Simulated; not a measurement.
## Two states of VO

```
CELL_PARAMETERS angstrom
4.30490 2.15245 2.15245
2.15245 4.30490 2.15245
2.15245 2.15245 4.30490
ATOMIC_POSITIONS crystal
V 0.00000 0.00000 0.00000
V 0.50000 0.50000 0.50000
O 0.25000 0.25000 0.25000
O 0.75000 0.75000 0.75000
```

Method: PBE, with U_eff = 4.4 eV on V d (all-electron-ortho-atomic projectors); PAW, plane waves to 420 eV, 7×7×7 Γ-centred mesh, fermi-dirac occupations (width 0.1 eV), atoms fixed.

State A: V1 up, V2 up (collinear spin). State B: V1 down, V2 up (collinear spin).

Task: Compare the two self-consistent states.

Result: State B is lower by 105.2 meV an atom at zero smearing.

```csv
state,free energy (meV/atom),largest moment in a small sphere (μB),net moment (μB/cell),gap on mesh (eV),pressure (GPa),largest force (eV/Å)
A,105.2,2.29,6.00,1.97,22.6,0.00
B,0.0,2.25,0.00,2.83,17.3,0.00
```

Origin: a known structure type with other elements, at an estimated volume, so it need not be a known compound. Caveats: atoms or cell far from equilibrium; an odd or shifted mesh can miss the band edges, so this level's true gap may be smaller.

Cost: of two timed runs behind this (inputs of 4 atoms), the shorter took 26 s of wall time and the longer 67 s, on one thread (processor not recorded). The program was a development build.
